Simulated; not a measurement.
## Si, bcc: geometry optimisation

Level of theory: DFT, PBEsol, plane waves (420 eV) with PAW, scalar-relativistic. (PAW data from PBE, frozen cores regenerated.)

k-point mesh 14×14×14, Fermi-Dirac smearing 0.1 eV, no spin polarisation. Cell and atoms relax.

Starting structure:

```yaml
crystal:
  lattice:
    - [-1.55415, 1.55415, 1.55415]
    - [1.55415, -1.55415, 1.55415]
    - [1.55415, 1.55415, -1.55415]
  atoms:
    - { symbol: Si, position: [0.00000, 0.00000, 0.00000] }
```

**Question.** The pressure at the start is -4.8 GPa. By how much does the volume change?

**Answer.** From 15.02 to 14.25 Å³ per atom, -5.1 %. The final cell has a = 3.054 Å.

**Question.** How much energy does the relaxation gain?

**Answer.** 12.2 meV per atom.

Path of the relaxation (the plane waves are chosen anew near the end, which can shift the energy a little):

```tsv
step	E − E(final) (meV/atom)	V (Å³/atom)	P (GPa)	max force (eV/Å)
0	12.20	15.015	-4.84	0.000
1	0.13	14.344	-0.69	0.000
2	-0.10	14.239	0.07	0.000
3	-0.10	14.248	0.00	0.000
4	0.00	14.248	-0.02	0.000
```

Cost: the PBEsol relaxation behind this took 1.5 s of wall time on 2 threads (processor not recorded). The program was a development build.
